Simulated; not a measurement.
LuBi built on the zincblende prototype, relaxed with r2SCAN, was run under altered settings. All numbers are computed, without spin polarisation but where a row says otherwise.

```xyz
2
Lattice="0.0000 3.4624 3.4624 3.4624 0.0000 3.4624 3.4624 3.4624 0.0000" Properties=species:S:1:pos:R:3 pbc="T T T"
Lu    0.0000    0.0000    0.0000
Bi    1.7312    1.7312    1.7312
```

The base run's other keys:
```yaml
kpoints:
  mp_grid: { grid: [4, 4, 4] }
hamiltonian:
  xc: hse06
scf:
  occupations: { method: fixed }
  n_extra_bands: 4
```

It takes 18 iterations with 1639 plane waves at 420 eV and 8 k points, and leaves a mean stress of +0.58 GPa. The gap over this mesh is 2.138 eV. It ran on 4 threads of Arm Neoverse N1, with other jobs on the host.

Outcomes, with energy and stress as changes against the base:
```csv
setting,outcome,ΔF (meV/atom),Δ mean stress (GPa),gap on the mesh (eV),iterations,wall time
"PBE hybrid, exx coeff 0.05, unscreened",converged,–,+0.2,1.750,12,21 s
"PBE hybrid, exx coeff 0.5, omega 0.3 1/Å",converged,–,-0.1,2.462,18,28 s
"PBE hybrid, exx coeff 0.15, omega 0.3 1/Å",converged,–,+0.2,1.776,13,22 s
hamiltonian.xc: pbe0,converged,–,0.0,2.800,18,25 s
scf.occupations: gaussian 0.05,converged,0.0,0.0,2.138,19,26 s
```
A dash marks a value that wasn't obtained or can't be compared. Stress is positive in compression. The base took 26 s.

- PBE hybrid, exx coeff 0.05, unscreened. That is 5 % exact exchange, at all ranges, against HSE06's 25 % screened at 0.208 1/Å. The mean stress moves by +0.2 GPa and the gap on the mesh by -0.388 eV (to 1.750). Totals of different functionals aren't comparable.
- PBE hybrid, exx coeff 0.5, omega 0.3 1/Å. That is 50 % exact exchange, screened with ω = 0.3 1/Å, against HSE06's 25 % screened at 0.208 1/Å. The mean stress moves by -0.1 GPa and the gap on the mesh by +0.324 eV (to 2.462). Totals of different functionals aren't comparable.
- PBE hybrid, exx coeff 0.15, omega 0.3 1/Å. That is 15 % exact exchange, screened with ω = 0.3 1/Å, against HSE06's 25 % screened at 0.208 1/Å. The mean stress moves by +0.2 GPa and the gap on the mesh by -0.362 eV (to 1.776). Totals of different functionals aren't comparable.
- hamiltonian.xc: pbe0. The mean stress moves by 0.0 GPa and the gap on the mesh by +0.662 eV (to 2.800). It's another functional on the same cell, so totals aren't comparable.

Within 1 meV an atom, 0.1 GPa and 0.005 eV of the base stay: scf.occupations: gaussian 0.05.

Spin-orbit coupling is left out; in compounds of Pb, Bi, Tl or Hg it can lower a gap by up to about 1 eV, split its edges or invert the bands.

The stress of a hybrid is loosely converged in these runs.

The meshes of the hybrids are coarse, so their gaps aren't converged to the digits shown.
